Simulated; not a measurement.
An input (plane waves, PAW) for zincblende-structured MoP that has something wrong with it:

```yaml
crystal:
  lattice:
    - [0.0, 2.6747241276, 2.6747241276]
    - [2.6747241276, 0.0, 2.6747241276]
    - [2.6747241276, 2.6747241276, 0.0]
  atoms:
    - { symbol: Mo, position: [0.0, 0.0, 0.0] }
    - { symbol: P, position: [0.25, 0.25, 0.25] }
basis:
  ecutwfc: 420
  ecutrho_ratio: 4
kpoints:
  mp_grid: { grid: [12, 12, 12] }
hamiltonian:
  xc: b3-lyp
scf:
  occupations: { method: gaussian, width: 0.05 }
  max_iter: 100
output:
  forces: true
  stress: true
```

Launched as:
```sh
dft run input.yaml --threads 4 --pin off --max-ram 4096MiB --backend cpu --events-out ev --progress --plain --runs-dir out
```

**Question.** What is wrong with it?

**Answer.** An unknown functional. Against the sound input: hamiltonian.xc: "pbesol" → "b3-lyp" (the cap on iterations is only a precaution).

What the program printed:

```
Error: YAML parse error: error: line 15 column 7: hamiltonian.xc: unknown variant `b3-lyp`, expected one of `lda`, `lda-pw`, `pw92`, `pbe`, `pbesol`, `rpbe`, `revpbe`, `blyp`, `pbe0`, `revpbe0`, `b3lyp`, `b3lyp5`, `hse06`, `wpbeh`, `hiss`, `lc_wpbe`, `cam_b3lyp`, `hf`, `r2scan`, `r2scanh`, `r2scan0`, `r2scan50`
  --> <input>:15:7
   |
```

The input was refused before any iteration. Run time: 0.01 s on 4 threads of Arm Neoverse N1, on a shared host, peak memory 0.06 GiB. The run before the change (PBEsol, 420 eV, 12×12×12 mesh) gave:

| run | P (GPa) | gap on the mesh (eV) | cell moment (μB) | largest force component (eV/Å) |
| --- | --- | --- | --- | --- |
| sound | 0.0 | metal | – | 0.000 |

This is a trial structure; measured cells of the compound in the Crystallography Open Database are in space group P-6m2.

Of that run: The cell is a metal with an odd number of electrons, and spin polarisation wasn't tried.
